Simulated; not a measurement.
Method: DFT PBE, scalar-relativistic, plane waves, PAW. All cells share a 420 eV cutoff and Γ-centred k meshes spaced at most about 0.3 Å⁻¹ (about 0.25 or finer for metals, 2π included). No spin polarisation.

Temperature and zero-point effects are left out.

Two forms of Ti₂Al₃N₅ were relaxed alike.

A. Space group R-3m (No. 166), trigonal, a = 2.912 Å, c = 36.512 Å. Ti has 6 N at 2.13–2.14 Å, 6 Ti at 2.91 Å and 6 Al at 2.97–2.98 Å; Al on a site of symmetry 3m has 6 N at 2.03–2.05 Å, 9 Al at 2.89–2.91 Å and 3 Ti at 2.97 Å; Al on a site of symmetry -3m has 6 N at 2.03 Å, 6 Al at 2.91 Å and 6 Ti at 2.98 Å; around N on a site of symmetry 3m lie 3 Al at 2.03 Å and 3 Ti at 2.14 Å; N on a site of symmetry -3m has 6 Al at 2.05 Å; 1 more site not described.

B. Space group I4/mmm (No. 139), tetragonal, a = 2.930 Å, c = 21.019 Å. Ti has 6 N at 2.07–2.16 Å, 4 Ti at 2.93 Å and 8 Al at 2.95–2.97 Å; around Al on a site of symmetry 4/mmm lie 6 N at 2.07–2.12 Å, 4 Al at 2.93 Å and 8 Ti at 2.95 Å; Al on a site of symmetry 4mm has 6 N at 2.01–2.11 Å, 8 Al at 2.91–2.93 Å and 4 Ti at 2.97 Å; N on a site of symmetry 4/mmm is surrounded by 4 Al at 2.07 Å and 2 Ti at 2.10 Å; N on a site of symmetry 4mm is surrounded by 4 Ti at 2.07 Å and 2 Al at 2.11–2.12 Å; 1 more site not described.

Question: Which is lower in energy, and by how much?

Answer: A is lower, by 43 meV/atom. A has Ti and Al ordered on rock salt sites, space group R-3m (No. 166), 8.9 Å³/atom and no gap on its mesh; B has Ti and Al ordered on rock salt sites, space group I4/mmm (No. 139), 9.0 Å³/atom and no gap. Both come from invented guesses. The lowest form computed isn't among them: it has Ti and Al ordered on rock salt sites, space group I4/mmm (No. 139), 9.0 Å³/atom and lies 53 meV/atom below the best shown.

Cells relaxed within their symmetry can be saddle points. Some candidate types were left out of the draw beforehand, so a known form may be missing.
